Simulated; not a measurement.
All numbers below come from DFT PBE, scalar-relativistic, plane waves, PAW. All cells share a 420 eV cutoff and Γ-centred k meshes spaced at most about 0.3 Å⁻¹ (about 0.25 or finer for metals, 2π included). No spin polarisation.

These are static total energies at zero pressure.

**Question.** Which of these relaxed structures of LuF₄ is the lowest in energy?
1.

```
CELL_PARAMETERS angstrom
0.00000 4.87658 4.87658
4.87658 0.00000 4.87658
4.87658 4.87658 0.00000
ATOMIC_POSITIONS crystal
Lu 0.00000 0.00000 0.00000
F 0.11875 0.11875 0.11875
F 0.64374 0.11875 0.11875
F 0.11875 0.11875 0.64374
F 0.11875 0.64374 0.11875
```

2.

```
CELL_PARAMETERS angstrom
-2.58449 2.58449 2.58449
2.58449 -2.58449 2.58449
2.58449 2.58449 -2.58449
ATOMIC_POSITIONS crystal
Lu 0.00000 0.00000 0.00000
F 0.00000 0.00000 0.50000
F 0.00000 0.50000 0.00000
F 0.50000 0.00000 0.00000
F 0.50000 0.50000 0.50000
```

**Answer.** 2. The other, cell 1, lies 0.41 eV/atom higher. Forms: cell 2 Im-3m; cell 1 F-43m. Counting F atoms around Lu (those within 1.25 times the shortest such distance or 1.15 times the sum of covalent radii): cell 2 has Lu 8; cell 1 has Lu 4. Both come from invented guesses.

Weakly bound directions are ill-defined at this level, which has no dispersion term (F-43m), and this can change margins and order among such cells. In Im-3m, F-43m an odd number of electrons in the primitive cell allows no gap without spin; a larger cell or a magnetic state could open one. A magnetic state wasn't ruled out in cells without spin, among them Im-3m, F-43m. Cells relaxed within their symmetry can be saddle points. Some candidate types were left out of the draw beforehand, so a known form may be missing.
